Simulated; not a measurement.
**MgTe: levels at named points**

Aim: the gap, band edges and levels at named points of MgTe.

Computed with an electronic-structure code (DFT PBEsol, scalar-relativistic, plane waves, PAW, unless a step's input says otherwise).

That is the level of the relaxation; later steps name their own.

### Step 1. The structure to begin with

The structure is cubic, space group F-43m (No. 216). The conventional cell has a = 6.464 Å, b = 6.464 Å, c = 6.464 Å, α = 90.00°, β = 90.00°, γ = 90.00°. Mg (site symmetry -43m) has 4 Te at 2.80 Å as nearest neighbours. Around Te (site symmetry -43m) lie 4 Mg at 2.80 Å.

Structure file:

```
CELL_PARAMETERS angstrom
0.00000 3.23200 3.23200
3.23200 0.00000 3.23200
3.23200 3.23200 0.00000
ATOMIC_POSITIONS crystal
Mg 0.00000 0.00000 0.00000
Te 0.25000 0.25000 0.25000
```

### Step 2. Quick check of gap, pressure and forces

Contents of input.yaml:

```yaml
crystal:
  lattice:
    - [0.0, 3.23199882, 3.23199882]
    - [3.23199882, 0.0, 3.23199882]
    - [3.23199882, 3.23199882, 0.0]
  atoms:
    - { symbol: Mg, position: [0.0, 0.0, 0.0] }
    - { symbol: Te, position: [0.25, 0.25, 0.25] }
basis:
  ecutwfc: 420
kpoints:
  mp_grid: { grid: [6, 6, 6] }
hamiltonian:
  xc: pbesol
scf:
  occupations: { method: gaussian, width: 0.1 }
output:
  forces: true
  stress: true
  eigenvalues: true
```

Started as:

```
$ dft run input.yaml --threads 2 --pin off --max-ram 5120MiB --backend cpu --events-out ev --progress --plain --runs-dir out
```

Standard output, cut to the lines that bear on the results:

```text
Warning: RAYON_NUM_THREADS=2 ignored (pool sized by the plan → 2); use --threads N
[...]
Pseudopotentials: kind: paw
Pseudopotential: Mg, paw, valence charge 10, recommended cutoff 420 eV (normal), Mg.paw
Pseudopotential: Te, paw, valence charge 16, recommended cutoff 420 eV (normal), Te.paw
Functional definition: PBEsol
[...]
Crystal: 2 atoms, lattice volume = 67.522 Å³
Basis set: ecut = 420 eV, 1363 PW (Γ), exchange–correlation on 64×64×64 points (8 copies of the dense FFT grid, shifted against one another)
Bands: 17, of which v1, the nominal top of the filled ones, is band 13 counted from 1 (12 counted from 0)
Symmetry: 24 space group operations
Space group: F-43m (ITA 216), of the structure as read, at distance tolerance 4.1e-5 Å
k-points: 16 of 216 (time reversal used)
[...]
SCF iter   1: F=—  HF=-8815.213483 eV  |F-HF|=—  |Δ(HF+E_count)|=         —  Δρ=2.05e-3  dr2=3.66e-3  ethr=1.77e-3  ⟨swp⟩=5.6  Hψ=1450  notcnv=0
[...]
SCF iter   6: F=-8815.211066 eV  HF=-8815.211066 eV  |F-HF|=4.37e-11  |Δ(HF+E_count)|=   5.08e-9  Δρ=4.81e-7  dr2=1.51e-10  ethr=2.29e-11  ⟨swp⟩=2.4  Hψ=943  notcnv=0
[...]
SCF converged after 6 iterations
Free energy (F): -8815.211066 eV
[...]
E sigma→0 (E₀):  -8815.211066 eV
Fermi energy:    5.353281 eV
[...]
--- Forces (eV/Å), atoms counted from 1 ---
  atom   1  Mg     0.00000000    -0.00000000     0.00000000
  atom   2  Te     0.00000000    -0.00000000    -0.00000000
[...]
--- Stress (GPa, compression-positive) ---
       -0.407413      -0.000000      -0.000000
        0.000000      -0.407413       0.000000
        0.000000       0.000000      -0.407413
  P = ⅓ Tr σ = -0.4074 GPa (-4.074 kbar)
--- Band table (eV; the first three rows and the last of 16) ---
  k-point 0: bands = ["-70.5141", "-37.4556", "-37.4556", "-37.4556", "-30.8314", "-30.8314", "-30.8314", "-30.8232", "-30.8232", "-6.0180", "4.2025", "4.2025", "4.2025", "6.4993", "9.6386", "9.6386", "9.6386"]
[...]
```

It took 0.87 s on 2 threads of Arm Neoverse V2, shared host; peak memory 0.3 GiB.

From the probe: pressure -0.4 GPa, largest force 0.00 eV/Å, gap on this mesh 2.30 eV. The gap decides the next run's mesh: 8×8×8 points and a smearing of 0.02 eV.

### Step 3. Full relaxation

Changes to input.yaml since step 2:

```diff
@@ -11,3 +11,3 @@
 kpoints:
-  mp_grid: { grid: [6, 6, 6] }
+  mp_grid: { grid: [8, 8, 8] }
 hamiltonian:
@@ -15,3 +15,3 @@
 scf:
-  occupations: { method: gaussian, width: 0.1 }
+  occupations: { method: gaussian, width: 0.02 }
 output:
@@ -20 +20,6 @@
   eigenvalues: true
+relax:
+  adjacent_minimum: "off"
+  f_tol: 0.005
+  max_steps: 80
+  cell: { stress_tol: 0.05 }
```

Started as:

```
$ dft run input.yaml --threads 2 --pin off --max-ram 5120MiB --backend cpu --events-out ev --progress --plain --runs-dir out
```

Standard output:

```text
Warning: RAYON_NUM_THREADS=2 ignored (pool sized by the plan → 2); use --threads N
Engine: dft, aarch64-unknown-linux-gnu
Pseudopotentials: kind: paw
Pseudopotential: Mg, paw, valence charge 10, recommended cutoff 420 eV (normal), Mg.paw
Pseudopotential: Te, paw, valence charge 16, recommended cutoff 420 eV (normal), Te.paw
Functional definition: PBEsol
  exchange = pbesol_x
  correlation = pbesol_c
Crystal: 2 atoms, lattice volume = 67.522 Å³
Basis set: ecut = 420 eV, 1363 PW (Γ), exchange–correlation on 64×64×64 points (8 copies of the dense FFT grid, shifted against one another)
Bands: 17, of which v1, the nominal top of the filled ones, is band 13 counted from 1 (12 counted from 0)
Symmetry: 24 space group operations
Space group: F-43m (ITA 216), of the structure as read, at distance tolerance 4.1e-5 Å
k-points: 29 of 512 (time reversal used)
Non-local potential: Mg, projectors of the file, l = 0: 3, l = 1: 2, l = 2: 1
Non-local potential: Te, projectors of the file, l = 0: 2, l = 1: 2, l = 2: 2, l = 3: 2
PAW form: soft (Blöchl's): semilocal exchange-correlation on the pseudo side does not see the compensation charge
PAW frozen core: Mg, regenerated for the run's functional, and the local potential with it (the file was generated under x = pbe(κ = 0.804, μ = 0.2195149727645171), c = pbe(β = 0.06672455060314922))
PAW frozen core: Te, regenerated for the run's functional, and the local potential with it (the file was generated under x = pbe(κ = 0.804, μ = 0.2195149727645171), c = pbe(β = 0.06672455060314922))
PAW one-centre angular grid: Mg, 110 points (default); XC on 64 Gauss nodes
PAW one-centre angular grid: Te, 590 points (default); XC on 64 Gauss nodes
Initial density: superposition of atomic densities (neutral atoms: chi_scale 0, normalization atom), corrected by the library's trained network
Initial wavefunctions: pseudopotential atomic-orbital guess
Functional: x = pbesol(κ = 0.804, μ = 0.12345679012345678), c = pbesol(β = 0.046)
SCF iter   1: F=—  HF=-8815.215135 eV  |F-HF|=—  |Δ(HF+E_count)|=         —  Δρ=2.08e-3  dr2=3.85e-3  ethr=1.77e-3  ⟨swp⟩=6.0  Hψ=2690  notcnv=0
preconditioner: auto → none  [insulator: Δε(μ)=2.293 eV  Ē_g=9.085 eV  σ=0.020 eV  W_gap=1.00  n_scr=14 (ndim 8)  ℏωp=12.8 eV  f_vac=0.114  D(μ)=0.00/eV (n_scr^D=0)  ε∞_Penn≈3.0]
SCF iter   2: F=—  HF=-8815.212676 eV  |F-HF|=—  |Δ(HF+E_count)|=   2.46e-3  Δρ=9.14e-4  dr2=4.04e-4  ethr=1.48e-5  ⟨swp⟩=2.0  Hψ=1097  notcnv=0
SCF iter   3: F=—  HF=-8815.212710 eV  |F-HF|=—  |Δ(HF+E_count)|=   3.38e-5  Δρ=2.20e-4  dr2=2.20e-5  ethr=1.55e-6  ⟨swp⟩=2.0  Hψ=878  notcnv=0
SCF iter   4: F=—  HF=-8815.212712 eV  |F-HF|=—  |Δ(HF+E_count)|=   1.78e-6  Δρ=6.74e-5  dr2=2.16e-6  ethr=8.46e-8  ⟨swp⟩=2.2  Hψ=817  notcnv=0
iter 5 did not close the SCF: its close was put off for the readings that it lacked (scf_convergence_deferred on its scf_iter line)
SCF iter   5: F=-8815.212713 eV  HF=-8815.212713 eV  |F-HF|=6.73e-11  |Δ(HF+E_count)|=   1.26e-6  Δρ=3.97e-6  dr2=1.11e-8  ethr=8.30e-9  ⟨swp⟩=2.0  Hψ=609  notcnv=0
SCF iter   6: F=-8815.212713 eV  HF=-8815.212713 eV  |F-HF|=7.71e-10  |Δ(HF+E_count)|=   3.86e-9  Δρ=1.47e-6  dr2=1.30e-9  ethr=4.25e-11  ⟨swp⟩=3.0  Hψ=1910  notcnv=0
SCF 1 converged in 6 iterations: F = -8815.212713 eV  dr2 = 1.30e-9
relax step   1: F+E_penalty+E_count = -8815.21271321 eV  Δ(F+E_penalty+E_count) = +0.000e0 eV  max|allowed force component| = 7.329e-17 eV/Å  Δτ_max = 0.0000 Å  P = -0.415 GPa  Ω = 67.522 Å³  (6 SCF iters, dr2 threshold 1.00e-7 eV, accepted)
Crystal: 2 atoms, lattice volume = 66.534 Å³
Basis set: ecut = 420 eV, 1291 PW (Γ), exchange–correlation on 64×64×64 points (8 copies of the dense FFT grid, shifted against one another)
Initial density: handed on by an earlier stage of this run
Initial wavefunctions: those handed on with the density
iter 1 solved again at ethr=6.16e-7 eV; its pass at ethr=3.10e-3 eV (dr2=1.60e-4 eV) is discarded
SCF iter   1: F=—  HF=-8815.213825 eV  |F-HF|=—  |Δ(HF+E_count)|=         —  Δρ=3.74e-4  dr2=1.82e-4  ethr=6.16e-7  ⟨swp⟩=2.8  Hψ=3425  notcnv=0
preconditioner: auto → none  [insulator: Δε(μ)=2.355 eV  Ē_g=9.156 eV  σ=0.020 eV  W_gap=1.00  n_scr=14 (ndim 8)  ℏωp=12.9 eV  f_vac=0.096  D(μ)=0.00/eV (n_scr^D=0)  ε∞_Penn≈3.0]
SCF iter   2: F=—  HF=-8815.213762 eV  |F-HF|=—  |Δ(HF+E_count)|=   6.31e-5  Δρ=1.50e-4  dr2=2.36e-5  ethr=6.16e-7  ⟨swp⟩=2.3  Hψ=847  notcnv=0
SCF iter   3: F=—  HF=-8815.213760 eV  |F-HF|=—  |Δ(HF+E_count)|=   1.77e-6  Δρ=4.31e-5  dr2=1.18e-6  ethr=9.07e-8  ⟨swp⟩=2.0  Hψ=609  notcnv=0
SCF iter   4: F=-8815.213760 eV  HF=-8815.213760 eV  |F-HF|=2.08e-8  |Δ(HF+E_count)|=   1.53e-7  Δρ=1.05e-5  dr2=8.94e-8  ethr=7.69e-10  ⟨swp⟩=7.0  Hψ=2503  notcnv=0
SCF 2 converged in 4 iterations: F = -8815.213760 eV  dr2 = 8.94e-8
relax step   2: F+E_penalty+E_count = -8815.21376041 eV  Δ(F+E_penalty+E_count) = -1.047e-3 eV  max|allowed force component| = 4.272e-17 eV/Å  Δτ_max = 0.0000 Å  P = +0.109 GPa  Ω = 66.534 Å³  energy of the carried Pulay correction = +8.245e-5 eV  (4 SCF iters, dr2 threshold 2.00e-7 eV, accepted)
Crystal: 2 atoms, lattice volume = 66.737 Å³
iter 1 solved again at ethr=2.88e-8 eV; its pass at ethr=3.10e-3 eV (dr2=7.49e-6 eV) is discarded
SCF iter   1: F=—  HF=-8815.213817 eV  |F-HF|=—  |Δ(HF+E_count)|=         —  Δρ=7.73e-5  dr2=8.06e-6  ethr=2.88e-8  ⟨swp⟩=3.1  Hψ=3328  notcnv=0
preconditioner: auto → none  [insulator: Δε(μ)=2.349 eV  Ē_g=9.147 eV  σ=0.020 eV  W_gap=1.00  n_scr=14 (ndim 8)  ℏωp=12.9 eV  f_vac=0.097  D(μ)=0.00/eV (n_scr^D=0)  ε∞_Penn≈3.0]
SCF iter   2: F=—  HF=-8815.213811 eV  |F-HF|=—  |Δ(HF+E_count)|=   6.14e-6  Δρ=2.82e-5  dr2=9.11e-7  ethr=2.88e-8  ⟨swp⟩=2.2  Hψ=846  notcnv=0
SCF iter   3: F=—  HF=-8815.213811 eV  |F-HF|=—  |Δ(HF+E_count)|=   1.58e-7  Δρ=8.66e-6  dr2=5.08e-8  ethr=3.50e-9  ⟨swp⟩=2.0  Hψ=609  notcnv=0
SCF iter   4: F=-8815.213811 eV  HF=-8815.213811 eV  |F-HF|=8.44e-10  |Δ(HF+E_count)|=  9.99e-10  Δρ=2.09e-6  dr2=3.10e-9  ethr=1.14e-10  ⟨swp⟩=5.2  Hψ=1851  notcnv=0
SCF 3 converged in 4 iterations: F = -8815.213811 eV  dr2 = 3.10e-9
relax step   3: F+E_penalty+E_count = -8815.21381078 eV  Δ(F+E_penalty+E_count) = -5.038e-5 eV  max|allowed force component| = 3.581e-17 eV/Å  Δτ_max = 0.0000 Å  P = -0.002 GPa  Ω = 66.737 Å³  energy of the carried Pulay correction = +6.541e-5 eV  (4 SCF iters, dr2 threshold 2.97e-8 eV, accepted)
Initial wavefunctions: pseudopotential atomic-orbital guess (no wavefunctions were taken with the density)
iter 1 solved again at ethr=3.29e-7 eV; its pass at ethr=3.10e-3 eV (dr2=8.56e-5 eV) is discarded
SCF iter   1: F=—  HF=-8815.213741 eV  |F-HF|=—  |Δ(HF+E_count)|=         —  Δρ=8.43e-6  dr2=9.12e-9  ethr=3.29e-7  ⟨swp⟩=3.5  Hψ=4073  notcnv=0
eigensolver tolerance schedule: the retry pair's looser diagonalisation over-reported the residual by 9386.04 of it (diagonalisation noise at 348.85 of the residual, at the tolerance the schedule requests for it); recorded, not acted on — ethr = c·dr2/N_el stays at c = 1.0e-1
preconditioner: auto → none  [insulator: Δε(μ)=2.348 eV  Ē_g=9.146 eV  σ=0.020 eV  W_gap=1.00  n_scr=14 (ndim 8)  ℏωp=12.9 eV  f_vac=0.096  D(μ)=0.00/eV (n_scr^D=0)  ε∞_Penn≈3.0]
SCF iter   2: F=—  HF=-8815.213738 eV  |F-HF|=—  |Δ(HF+E_count)|=   2.61e-6  Δρ=3.90e-6  dr2=4.14e-9  ethr=3.51e-11  ⟨swp⟩=3.8  Hψ=1210  notcnv=0
SCF iter   3: F=—  HF=-8815.213738 eV  |F-HF|=—  |Δ(HF+E_count)|=   2.28e-9  Δρ=1.25e-6  dr2=7.97e-10  ethr=1.59e-11  ⟨swp⟩=2.0  Hψ=841  notcnv=0
SCF iter   4: F=—  HF=-8815.213738 eV  |F-HF|=—  |Δ(HF+E_count)|=  5.64e-11  Δρ=4.35e-7  dr2=6.87e-11  ethr=3.07e-12  ⟨swp⟩=2.5  Hψ=739  notcnv=0
SCF iter   5: F=-8815.213738 eV  HF=-8815.213738 eV  |F-HF|=7.28e-12  |Δ(HF+E_count)|=  2.73e-11  Δρ=6.02e-8  dr2=3.25e-12  ethr=1.00e-12  ⟨swp⟩=7.1  Hψ=2254  notcnv=0
SCF 4 converged in 5 iterations: F = -8815.213738 eV  dr2 = 3.25e-12
relax step   4: F+E_penalty+E_count = -8815.21373849 eV  Δ(F+E_penalty+E_count) = +7.230e-5 eV  max|allowed force component| = 4.503e-17 eV/Å  Δτ_max = 0.0000 Å  P = -0.002 GPa  Ω = 66.737 Å³  stress off target by 2.06e-3 GPa  SCF on the basis re-selected at this cell (its energy is not comparable with the rows above)  (5 SCF iters)
basis re-selected at this cell: Δ(F+E_penalty+E_count) = +7.230e-5 eV, ΔP = +0.000 GPa vs the last step (what re-selecting the basis moved, of the pressure what is left beyond the Pulay correction that the steps carried, after the strain that the cell walked since its last selection, with what the two solves' SCF thresholds leave and, on support functions, any second-order correction that the steps lacked; it is no measure of the basis error at this ecutwfc). This SCF's stress stands 2.06e-3 GPa from its target on what of the cell is left free (relax.cell.stress_tol is 5.00e-2 GPa) and its largest allowed force component is 4.50e-17 eV/Å (relax.f_tol is 5.00e-3 eV/Å): within both
SCF converged after 5 iterations
Free energy (F): -8815.213738 eV
Harris-Foulkes:  -8815.213738 eV  (|F-HF|=7.28e-12)
Internal energy: -8815.213738 eV  (E = F + TS)
E sigma→0 (E₀):  -8815.213738 eV
Fermi energy:    5.486608 eV
--- Per-component energies (eV) ---
  E_band       = -665.904189
  E_kinetic    = 256.844346
  E_local      = -3299.397791  (includes V_loc(G=0)·N_el)
  E_nonlocal   = -211.014940
  E_hartree    = 1568.896684
  E_xc         = -152.000703
  E_vxc        = -141.358200  (∫ρ·V_xc dr)
  E_paw        = -4866.916299  (= ΣΔE_a)
  E_vpaw       = -408.770745  (= ΣTr[D̂ρ^β])
  E_aug_tail   = -0.000197  (compensation charges beyond the density's cutoff)
  E_ewald      = -2112.058516
  E_core_change = 0.433677  (= ΣΔE_core)
  E_smearing   = -0.000000  (= −TS)
  E_closure    = -0.000000  (closes the sum)
  Σ components = -8815.213738   (vs F -8815.213738, Δ=0.00e0)
--- Forces (eV/Å), atoms counted from 1 ---
  atom   1  Mg     0.00000000    -0.00000000    -0.00000000
  atom   2  Te    -0.00000000    -0.00000000    -0.00000000
  max |Σ_I F_I| component: 9.50e-17 eV/Å
--- Stress (GPa, compression-positive) ---
       -0.002065      -0.000000      -0.000000
       -0.000000      -0.002065       0.000000
       -0.000000       0.000000      -0.002065
  P = ⅓ Tr σ = -0.0021 GPa (-0.021 kbar)
--- Band table (eV; the first three rows and the last of 29) ---
  k-point 0: bands = ["-70.3782", "-37.3200", "-37.3200", "-37.3200", "-30.7288", "-30.7288", "-30.7288", "-30.7202", "-30.7202", "-5.9484", "4.3127", "4.3127", "4.3127", "6.6603", "9.7665", "9.7665", "9.7665"]
  k-point 1: bands = ["-70.3782", "-37.3200", "-37.3200", "-37.3200", "-30.7288", "-30.7287", "-30.7287", "-30.7202", "-30.7202", "-5.8720", "3.5124", "4.2408", "4.2408", "7.3263", "9.6969", "9.9370", "9.9370"]
  k-point 2: bands = ["-70.3782", "-37.3201", "-37.3200", "-37.3200", "-30.7289", "-30.7286", "-30.7286", "-30.7202", "-30.7202", "-5.6731", "2.2954", "4.0830", "4.0830", "7.7221", "10.0921", "10.0921", "10.3668"]
  k-point 28: bands = ["-70.3782", "-37.3201", "-37.3201", "-37.3200", "-30.7291", "-30.7287", "-30.7281", "-30.7203", "-30.7200", "-5.1337", "1.5962", "2.3875", "2.8260", "8.7852", "9.9808", "10.4580", "10.6502"]
--- Relaxed structure (3 steps of the walk, 3 accepted, 1 SCFs on fresh bases) ---
  F+E_penalty+E_count = -8815.21373849 eV   max|allowed force component| = 4.503e-17 eV/Å   (the final SCF, on the basis selected at the relaxed cell)
  cell:  # Å, volume = 66.7370 Å³
    - [8.279979553455338e-35, 3.219428824361955, 3.219428824361955]
    - [3.219428824361955, 4.71958834546954e-33, 3.219428824361955]
    - [3.219428824361955, 3.219428824361955, 6.776844803751134e-33]
  atoms:
    - { symbol: Mg, position: [-1.1843400872496701e-33, 1.0949559297213932e-33, 1.0899901431920444e-33] }
    - { symbol: Te, position: [0.25, 0.25, 0.25] }
```

It took 6 s on 2 threads of Arm Neoverse V2, shared host; peak memory 0.34 GiB.

The steps of the relaxation:

```
step  E - E(step 1) (eV/cell)  largest force component (eV/Å)  pressure (GPa)  volume (Å³)
   1                   0.0000                          0.0000           -0.42        67.52
   2                  -0.0010                          0.0000            0.11        66.53
   3                  -0.0011                          0.0000            0.00        66.74
   4                  -0.0010                          0.0000            0.00        66.74
```

Step 1 is the start. Step 4 repeats the geometry before it on a plane-wave basis chosen anew for that cell, so its energy need not be comparable with the rows above.

Lengths and angles in the start's conventional setting:

|  | before | after | change |
| --- | --- | --- | --- |
| a (Å) | 6.464 | 6.439 | -0.4 % |
| b (Å) | 6.464 | 6.439 | -0.4 % |
| c (Å) | 6.464 | 6.439 | -0.4 % |
| volume (Å³/atom) | 33.76 | 33.37 | -1.2 % |
| shortest distance (Å) | 2.799 | 2.788 | -0.4 % |
| space group (0.01 Å) | F-43m | F-43m | same |

The run keeps the 24 symmetry operations of the start, so it could not have lowered the symmetry.

### Step 4. Band edges over the whole zone

Contents of input.yaml:

```yaml
crystal:
  lattice:
    - [0.0, 3.2194288244, 3.2194288244]
    - [3.2194288244, 0.0, 3.2194288244]
    - [3.2194288244, 3.2194288244, 0.0]
  atoms:
    - { symbol: Mg, position: [0.0, 0.0, 0.0] }
    - { symbol: Te, position: [0.25, 0.25, 0.25] }
basis:
  ecutwfc: 420
kpoints:
  mp_grid: { grid: [8, 8, 8] }
  band_path: { path: [VBM, CBM], npoints: 2 }
hamiltonian:
  xc: pbesol
scf:
  occupations: { method: gaussian, width: 0.02 }
output:
  forces: true
  stress: true
  eigenvalues: true
```

Started as:

```
$ dft run input.yaml --threads 2 --pin off --max-ram 5120MiB --backend cpu --events-out ev --progress --plain --runs-dir out
```

Standard output, cut to the lines that bear on the results:

```text
Warning: RAYON_NUM_THREADS=2 ignored (pool sized by the plan → 2); use --threads N
[...]
Pseudopotentials: kind: paw
Pseudopotential: Mg, paw, valence charge 10, recommended cutoff 420 eV (normal), Mg.paw
Pseudopotential: Te, paw, valence charge 16, recommended cutoff 420 eV (normal), Te.paw
Functional definition: PBEsol
[...]
Crystal: 2 atoms, lattice volume = 66.737 Å³
Basis set: ecut = 420 eV, 1291 PW (Γ), exchange–correlation on 64×64×64 points (8 copies of the dense FFT grid, shifted against one another)
Bands: 17, of which v1, the nominal top of the filled ones, is band 13 counted from 1 (12 counted from 0)
Symmetry: 24 space group operations
Space group: F-43m (ITA 216), of the structure as read, at distance tolerance 4.1e-5 Å
k-points: 29 of 512 (time reversal used)
[...]
NSCF: frozen V_eff on 6 k-points
NSCF: frozen V_eff on 2 k-points
NSCF: frozen V_eff on 8 k-points
NSCF: frozen V_eff on 4 k-points
NSCF: frozen V_eff on 6 k-points
NSCF: frozen V_eff on 4 k-points
NSCF: frozen V_eff on 6 k-points
NSCF: frozen V_eff on 4 k-points
NSCF: frozen V_eff on 3 k-points
SCF converged after 6 iterations
Free energy (F): -8815.213738 eV
[...]
E sigma→0 (E₀):  -8815.213738 eV
Fermi energy:    5.486623 eV
[...]
--- Forces (eV/Å), atoms counted from 1 ---
  atom   1  Mg     0.00000000    -0.00000000     0.00000000
  atom   2  Te     0.00000000    -0.00000000     0.00000000
[...]
--- Stress (GPa, compression-positive) ---
       -0.002064      -0.000000      -0.000000
        0.000000      -0.002064       0.000000
       -0.000000       0.000000      -0.002064
  P = ⅓ Tr σ = -0.0021 GPa (-0.021 kbar)
--- Band table (eV; the first three rows and the last of 29) ---
  k-point 0: bands = ["-70.3781", "-37.3199", "-37.3199", "-37.3199", "-30.7287", "-30.7287", "-30.7287", "-30.7202", "-30.7202", "-5.9484", "4.3127", "4.3127", "4.3127", "6.6603", "9.7665", "9.7665", "9.7665"]
[...]
```

Run time: 3.9 s. Hardware: 2 threads of Arm Neoverse V2, shared host; peak memory 0.33 GiB.

[end of part 1 of 2]
